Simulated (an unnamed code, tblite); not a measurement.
# MgZnO$_{2}$ with GFN1-xTB from a Python script

These are simulated results from tblite 0.8.0, not measurements. The cell was built from a prototype and was relaxed with r2SCAN in plane waves (unnamed code). It may be hypothetical. All runs are without spin polarisation.

The symmetry is R3m (No. 160, trigonal); conventional cell a = 3.228 Å, c = 15.709 Å, 11.81 Å³ an atom. Around Mg lie 4 O at 1.96–1.97 Å; around Zn lie 4 O at 1.97–1.98 Å; around O lie 3 Mg at 1.96 Å and 1 Zn at 1.97 Å; around O lie 1 Mg at 1.97 Å and 3 Zn at 1.98 Å.

tblite solves periodic systems at the zone centre alone, so the script builds a cluster of 3×3×1 conventional cells (108 atoms), which folds in a coarse mesh of k points.

run.py reads:

```python
import json
from ase import Atoms
from ase.build import make_supercell
from ase.units import Bohr, GPa, Hartree
from tblite.interface import Calculator

atoms = Atoms(['Mg', 'Zn', 'O', 'O'],
              cell=[[1.61375712, 0.93170311, 5.23639157], [-1.61375712, 0.93170311, 5.23639157], [0.0, -1.86340621, 5.23639157]],
              scaled_positions=[[1.001244045, 0.001244045, 0.001244045], [0.499215359, 0.499215359, 0.499215359], [0.373838572, 0.373838572, 0.373838572], [0.875702024, 0.875702024, 0.875702024]],
              pbc=True)
cluster = make_supercell(atoms, [[0, 3, -3], [3, -3, 0], [-1, -1, -1]])
calc = Calculator('GFN1-xTB', cluster.numbers, cluster.positions / Bohr, lattice=cluster.cell[:] / Bohr, periodic=cluster.pbc)
calc.set('temperature', 0.02 / Hartree)
calc.set('max-iter', 150)
res = calc.singlepoint()
levels = res.get('orbital-energies') * Hartree
nv = round(res.get('orbital-occupations').sum() / 2)
cells = len(cluster) // len(atoms)
out = {'energy_per_cell': res.get('energy') * Hartree / cells, 'homo': levels[nv - 1], 'lumo': levels[nv],
       'stress': (-res.get('virial') * Hartree / cluster.get_volume() / GPa).tolist(), 'charges': res.get('charges')[:len(atoms)].tolist(), 'electrons': 2 * nv / cells}
json.dump(out, open('results.json', 'w'))
for key, value in out.items():
    print(key, value)
```

Command: `python run.py`.

What it printed:

```
------------------------------------------------------------
  cycle        total energy    energy error   density error
------------------------------------------------------------
      1     -264.7813147214  -2.6446528E+02   1.3243810E+00
      2     -290.6607525006  -2.5879438E+01   4.8187908E-01
      3     -291.8233641836  -1.1626117E+00   3.6871666E-01
      4     -294.1489627886  -2.3255986E+00   1.0378601E-01
      5     -294.1272734223   2.1689366E-02   5.8746226E-02
      6     -294.2276663245  -1.0039290E-01   1.8876132E-02
      7     -294.2185501199   9.1162045E-03   9.6973141E-03
      8     -294.2313325430  -1.2782423E-02   8.1287916E-03
      9     -294.2348236765  -3.4911336E-03   4.0265779E-03
     10     -294.2362658624  -1.4421859E-03   3.2017193E-03
     11     -294.2368537472  -5.8788477E-04   2.2650851E-03
     12     -294.2372925198  -4.3877262E-04   1.5710330E-03
     13     -294.2373733739  -8.0854074E-05   3.7498911E-04
     14     -294.2373642204   9.1534653E-06   7.8878463E-04
     15     -294.2373789121  -1.4691698E-05   2.3569881E-04
     16     -294.2373806252  -1.7130729E-06   4.1150677E-05
     17     -294.2373806649  -3.9720987E-08   1.0567105E-05
------------------------------------------------------------

energy_per_cell -296.54099807673185
homo -17.358459409402744
lumo -17.24742756606158
stress [[13.829044088456126, -0.002439707378649578, 1.5147980960165446e-05], [-0.0024397073786496986, 13.826226961412537, 1.587227918687834e-05], [1.5147980960019633e-05, 1.5872279186961344e-05, 12.031814018810236]]
charges [0.7753301410776287, 0.4250941628540674, -0.6591332373426155, -0.5412786437899675]
electrons 16.0
```

The cycle table is in hartree for the whole cluster, and the lines after it are in eV (the energy for one cell). The printed stress is in GPa and positive in compression, and the pressure is its mean diagonal.

GFN1-xTB gives a gap of 0.11 eV. On the same cell, plane-wave PBE (unnamed code, 10×10×10 k points and the special points) gives a gap of 1.72 eV and r2SCAN a gap of 2.22 eV; on shared hosts these took about 23 and 70 core-seconds on the 4-atom cell. Semilocal gaps usually lie below measured ones. xTB was fitted to molecules, so gaps, charges and pressures of solids can be far off, and the gap also depends on the size of the cluster.

The same script was run on cells scaled at fixed shape and fractional coordinates:

```json
{"volume (Å³/atom)": "10.39", "energy (meV/atom)": "186.3", "pressure (GPa, positive in compression)": "30.66", "gap (eV)": "0.11"}
{"volume (Å³/atom)": "11.10", "energy (meV/atom)": "74.0", "pressure (GPa, positive in compression)": "20.61", "gap (eV)": "0.11"}
{"volume (Å³/atom)": "11.81", "energy (meV/atom)": "0.0", "pressure (GPa, positive in compression)": "13.23", "gap (eV)": "0.11"}
{"volume (Å³/atom)": "12.52", "energy (meV/atom)": "-45.7", "pressure (GPa, positive in compression)": "7.71", "gap (eV)": "0.11"}
{"volume (Å³/atom)": "13.23", "energy (meV/atom)": "-70.1", "pressure (GPa, positive in compression)": "3.52", "gap (eV)": "0.12"}
```

The minimum lies beyond the largest of these volumes.

xTB was fitted mostly to molecules, and a small cluster samples few k points, so gaps, pressures and kinks along a curve can be far from a solid's.
